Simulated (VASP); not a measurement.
Input of a VASP 6.6.1 run:

The input INCAR:

```
SYSTEM = Br
PREC = Accurate ; ENCUT = 400
EDIFF = 1E-6 ; ISMEAR = 0
SIGMA = 0.01 ; LREAL = .FALSE.
LASPH = .TRUE. ; NELM = 100
ALGO = Normal ; ISIF = 2
LWAVE = .FALSE. ; LCHARG = .FALSE.
GGA = PE ; ISYM = 0
```

Contents of KPOINTS:

```
Automatic mesh
0
G
  1 1 1
  0 0 0
```

Contents of POSCAR:

```
Br                                      
1.0
   12.4722938544      0.0000000000      0.0000000000
    0.0000000000     12.9722938544      0.0000000000
    0.0000000000      0.0000000000     13.4722938544
  Br            
     2
Selective dynamics
Direct
     0.5078502952000008    0.4603059263999967    0.5731981456000028   F   F   F
     0.4919772060519535    0.5483685441836534    0.4251836996055127   T   T   T
```

Potentials or basis: VASP PAW PBE potentials, release 64 (Br).

Run with:

```console
$ cat potpaw_PBE.64/Br/POTCAR > POTCAR
$ mpirun -np 1 vasp_gam > vasp.out
```

(1) What does it give for the gap between the frontier levels?

Answers

(1) 2.21 eV.

The PBE single point behind this (2 atoms in its input) took 57 s (wall time) on one MPI rank of Intel Xeon 6975P-C (Granite Rapids). The host was shared with other jobs.
